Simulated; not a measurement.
**ZrB: convergence with scf exx energy threshold**

The system is ZrB.

```xyz
2
Lattice="3.3063 0.0000 0.0000 0.0000 3.3548 0.0000 0.0000 0.0000 2.9433" Properties=species:S:1:pos:R:3 pbc="T T T"
Zr    0.0000    1.6774    0.4210
B     1.6531    0.0000    2.2619
```

The cell was built by a generator and needn't be a form met in nature.

| Property | Result |
| --- | --- |
| Program | unnamed code |
| Task | convergence study |
| Functional | HSE06 |
| Potentials or basis | built-in PAW |
| Cutoff | 420 eV (not typed: the program's choice for these potentials) |
| k mesh | 4 × 4 × 5 |
| Occupations | methfessel-paxton, width 0.1 eV |
| Spin | no spin polarisation |

These are the settings of the first run; the series varies scf exx energy threshold, with any setting tied to it.

Hardware: 2 threads of Arm Neoverse V2 (shared host).

| scf exx energy threshold | energy less the tightest run, at zero smearing (meV/atom) | SCF cycles | CPU time (s) | peak memory (GiB) |
| --- | --- | --- | --- | --- |
| 0.01 | 0.00 | 24 | 20 | 0.71 |
| 0.001 | 0.00 | 24 | 20 | 0.71 |
| 0.0001 | 0.00 | 24 | 20 | 0.71 |
| 1e-05 | 0.00 | 24 | 20 | 0.71 |
| 1e-06 | 0.00 | 23 | 19 | 0.71 |
| 1e-07 | 0.00 | 23 | 20 | 0.71 |

Against the tightest run, the energy stays within 1 meV/atom from 0.01 on. The tightest run that finished is the yardstick and may itself not be fully converged.

Caveat, for the tightest run too: the k mesh is coarse (spacing up to 0.48 Å⁻¹), so the values aren't converged, least of all with exact exchange.
